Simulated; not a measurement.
LaBi in the zincblende structure, relaxed with r2SCAN. The symmetry is F-43m (No. 216, cubic); conventional cell a = 7.388 Å, 50.41 Å³ an atom. La is surrounded by 4 Bi at 3.20 Å; Bi is surrounded by 4 La at 3.20 Å.

The axes x, y and z are those of this cell:
```yaml
crystal:
  lattice:
    - [0.00000, 3.69402, 3.69402]
    - [3.69402, 0.00000, 3.69402]
    - [3.69402, 3.69402, 0.00000]
  atoms:
    - { symbol: La, position: [0.00000, 0.00000, 0.00000] }
    - { symbol: Bi, position: [0.25000, 0.25000, 0.25000] }
```

Unstrained: The HSE06 gap is direct at W: 1.738 eV. Meshes: HSE06 4×4×4. Strains are changes of length per length. After each strain the atoms were relaxed again with r2SCAN within the symmetry that the strain leaves, so tilts or polar shifts that break it weren't tested; points keep the names that they have in the unstrained zone. All values are calculated for a non-magnetic cell, which may be hypothetical.

(1) Estimate what uniaxial +1.03 % along z, other directions held does to the gap.

Results:

(1) HSE06: the gap goes from 1.738 to 1.737 eV (-0.001 eV); the edges go from W to (0.276, -1/2, -0.224).

Spin-orbit coupling is left out; in compounds of Pb, Bi, Tl or Hg it can lower a gap by up to about 1 eV, split its edges or invert the bands.

Where an edge lies off the special points, it is a point of the mesh or the k point where a search put PBE's edge or least direct gap, reused for the other functionals, whose own edges may lie a little apart.

Coordinates of k points refer to the reciprocal vectors of the primitive cell of the runs.

The meshes of the hybrids are coarse, so their gaps aren't converged to the digits shown.

Timing: of two timed runs behind this (HSE06 single point; inputs of 2 atoms), the shorter took 52 s of wall time and the longer 4.4 min, on 2 to 4 threads (processor not recorded). Launch command of the longer: `dft run input.yaml --threads 4 --pin off --max-ram 3686MiB --backend cpu --events-out ev --progress --plain --runs-dir out`. The program was a development build.
